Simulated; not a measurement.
An input:

```yaml
crystal:
  lattice:
    - [2.2600048197, 0.0, 0.0]
    - [0.0, 2.2600048197, 0.0]
    - [0.0, 0.0, 2.2600048197]
  atoms:
    - { symbol: Ni, position: [0.0, 0.0, 0.0], spin: 0.478 }
hamiltonian:
  xc: lda
  pseudopotentials:
    kind: paw
    paw:
      Ni: "pseudopotentials/Ni.paw"
basis:
  ecutwfc: 420
  fft_grid_basis: typed
kpoints:
  mp_grid: { grid: [23, 23, 23], shift: [0, 0, 0] }
magnetization:
  spin_polarized: true
scf:
  occupations: { method: fermi_dirac, width: 0.05 }
```

Terminal output

```
Warning: the record states the generating functional pbe (its physics header spells it `PBE`), which answers neither for hamiltonian.xc's functional nor for the lda family's — results may be inconsistent (PPs are generated against a specific XC)
Engine: dft, aarch64-unknown-linux-gnu
Pseudopotentials: kind: paw
Pseudopotential: Ni, paw, valence charge 18, recommended cutoff 420 eV (normal) 
Functional definition: SPW92
  exchange = slater_x
  correlation = pw_c
Crystal: 1 atoms, lattice volume = 11.543 Å³
Basis set: ecut = 420 eV, 251 PW (Γ)
Bands: 14, of which v1, the nominal top of the filled ones, is band 9 counted from 1 (8 counted from 0)
Symmetry: 48 space group operations
Space group: Pm-3m (ITA 221), of the structure as read, at distance tolerance 2.3e-5 Å
Magnetic group: BNS 221.92 (UNI 1594), of the structure as read, at distance tolerance 2.3e-5 Å
k-points: 364 of 12167
Non-local potential: Ni, projectors of the file, l = 0: 3, l = 1: 2, l = 2: 3, l = 3: 1
PAW form: soft (Blöchl's): semilocal exchange-correlation on the pseudo side does not see the compensation charge
PAW frozen core: Ni, regenerated for the run's functional, and the local potential with it (the file was generated under x = pbe(κ = 0.804, μ = 0.2195149727645171), c = pbe(β = 0.06672455060314922))
PAW one-centre angular grid: Ni, 590 points (default); XC on 64 Gauss nodes
Initial density: superposition of atomic densities (chi_scale 0.1, normalization cell)
Starting moments: Σ|m| = 0.478 μB on 1 of 1 site
Initial wavefunctions: pseudopotential atomic-orbital guess
Functional: x = slater, c = lda
SCF iter   1: F=—  HF=-5771.548753 eV  |F-HF|=—  |Δ(HF+E_count)|=         —  Δρ=9.87e-2 (↑2.29e-2 ↓9.87e-2)  dr2=5.72e-1  dr2_m=2.96e-1  M=0.754 μB ∫|m|=0.767 μB  β_m=0.30  ethr=3.10e-3  ⟨swp⟩=5.8  Hψ=53440  notcnv=0
Mixer restart at iter 1: flushing history
SCF iter   2: F=—  HF=-5771.498947 eV  |F-HF|=—  |Δ(HF+E_count)|=   4.98e-2  Δρ=4.06e-2 (↑4.06e-2 ↓1.33e-2)  dr2=4.88e-2  dr2_m=7.02e-2  M=0.672 μB ∫|m|=0.686 μB  β_m=0.32  ethr=3.10e-3  ⟨swp⟩=2.2  Hψ=19473  notcnv=0  defer=228
SCF iter   3: F=—  HF=-5771.940843 eV  |F-HF|=—  |Δ(HF+E_count)|=   4.42e-1  Δρ=2.07e-2 (↑2.07e-2 ↓7.53e-3)  dr2=1.43e-2  dr2_m=1.85e-2  M=0.643 μB ∫|m|=0.657 μB  β_m=0.49  ethr=2.71e-4  ⟨swp⟩=2.7  Hψ=18191  notcnv=0  defer=228
SCF iter   4: F=—  HF=-5772.467861 eV  |F-HF|=—  |Δ(HF+E_count)|=   5.27e-1  Δρ=2.49e-2 (↑7.97e-3 ↓2.49e-2)  dr2=7.30e-2  dr2_m=9.18e-3  M=0.548 μB ∫|m|=0.564 μB  β_m=0.59  ethr=7.93e-5  ⟨swp⟩=2.4  Hψ=20031  notcnv=0  defer=228
SCF iter   5: F=—  HF=-5772.565638 eV  |F-HF|=—  |Δ(HF+E_count)|=   9.78e-2  Δρ=8.17e-3 (↑5.60e-3 ↓8.17e-3)  dr2=1.40e-2  dr2_m=2.37e-4  M=0.511 μB ∫|m|=0.528 μB  β_m=0.80  ethr=7.93e-5  ⟨swp⟩=2.2  Hψ=17974  notcnv=0  defer=239
SCF iter   6: F=—  HF=-5772.609831 eV  |F-HF|=—  |Δ(HF+E_count)|=   4.42e-2  Δρ=2.37e-3 (↑2.37e-3 ↓8.03e-4)  dr2=6.02e-4  dr2_m=7.04e-5  M=0.461 μB ∫|m|=0.478 μB  β_m=0.74  ethr=7.76e-5  ⟨swp⟩=2.3  Hψ=20165  notcnv=0  defer=304
SCF iter   7: F=—  HF=-5772.609584 eV  |F-HF|=—  |Δ(HF+E_count)|=   2.47e-4  Δρ=2.00e-3 (↑7.51e-4 ↓2.00e-3)  dr2=1.40e-4  dr2_m=1.93e-4  M=0.463 μB ∫|m|=0.480 μB  β_m=0.87  ethr=3.35e-6  ⟨swp⟩=2.1  Hψ=15795  notcnv=0  defer=304
SCF iter   8: F=—  HF=-5772.609769 eV  |F-HF|=—  |Δ(HF+E_count)|=   1.85e-4  Δρ=3.17e-4 (↑1.74e-4 ↓3.17e-4)  dr2=1.74e-5  dr2_m=6.07e-7  M=0.459 μB ∫|m|=0.476 μB  β_m=0.81  ethr=7.80e-7  ⟨swp⟩=2.1  Hψ=13626  notcnv=0  defer=304
SCF iter   9: F=—  HF=-5772.609764 eV  |F-HF|=—  |Δ(HF+E_count)|=   5.05e-6  Δρ=8.27e-5 (↑3.21e-5 ↓8.27e-5)  dr2=1.93e-7  dr2_m=3.39e-7  M=0.459 μB ∫|m|=0.475 μB  β_m=0.88  ethr=9.67e-8  ⟨swp⟩=1.6  Hψ=11615  notcnv=0  defer=304
SCF iter  10: F=—  HF=-5772.609764 eV  |F-HF|=—  |Δ(HF+E_count)|=   2.24e-7  Δρ=2.93e-5 (↑1.33e-5 ↓2.93e-5)  dr2=1.94e-8  dr2_m=4.73e-8  M=0.459 μB ∫|m|=0.475 μB  β_m=0.94  ethr=1.07e-9  ⟨swp⟩=2.2  Hψ=13564  notcnv=0  defer=304
SCF iter  11: F=—  HF=-5772.609764 eV  |F-HF|=—  |Δ(HF+E_count)|=   2.44e-8  Δρ=1.24e-5 (↑3.21e-6 ↓1.24e-5)  dr2=7.15e-9  dr2_m=6.05e-9  M=0.459 μB ∫|m|=0.475 μB  β_m=0.97  ethr=1.08e-10  ⟨swp⟩=2.1  Hψ=14046  notcnv=0  defer=304
SCF iter  12: F=-5772.609764 eV  HF=-5772.609764 eV  |F-HF|=1.38e-10  |Δ(HF+E_count)|=   2.12e-9  Δρ=1.49e-6 (↑2.49e-7 ↓1.49e-6)  dr2=1.81e-10  dr2_m=5.55e-11  M=0.459 μB ∫|m|=0.475 μB  ethr=3.97e-11  ⟨swp⟩=1.3  Hψ=26400  notcnv=0
SCF 1 converged in 12 iterations: F = -5772.609764 eV  dr2 = 1.81e-10
SCF converged after 12 iterations
Magnetization: 0.4586 μB (9.2293 up, 8.7707 down)
Absolute magnetization: 0.4755 μB (∫|ρ↑−ρ↓|, with the PAW one-centre terms)
Spin contamination: 0.0014 ħ² per cell (⟨S²⟩ above its minimum at these occupations)
Per-site moments (μB) at R_I (Å): [(0.4632646895895869, 0.93225198812625)]
Free energy (F): -5772.609764 eV
Harris-Foulkes:  -5772.609764 eV  (|F-HF|=1.38e-10)
Internal energy: -5772.594913 eV  (E = F + TS)
E sigma→0 (E₀):  -5772.602339 eV
Entropy (-TS):   -0.014851 eV (-14.851 meV/atom)
Fermi energy:    16.400305 eV
--- Per-component energies (eV) ---
  E_band       = -310.136239
  E_kinetic    = 284.598875
  E_local      = -3644.016559  (includes V_loc(G=0)·N_el)
  E_nonlocal   = 641.257903
  E_hartree    = 1523.130208
  E_xc         = -84.316524
  E_vxc        = -109.146995  (∫ρ·V_xc dr)
  E_paw        = -1565.068023  (= ΣΔE_a)
  E_vpaw       = -529.089172  (= ΣTr[D̂ρ^β])
  E_aug_tail   = 0.000349  (compensation charges beyond the density's cutoff)
  E_ewald      = -2928.615262
  E_core_change = 0.434120  (= ΣΔE_core)
  E_smearing   = -0.014851  (= −TS)
  E_closure    = 0.000000  (closes the sum)
  Σ components = -5772.609764   (vs F -5772.609764, Δ=0.00e0)
```

The run behind this took 6.7 s on 2 threads (processor not recorded). The program was a development build.
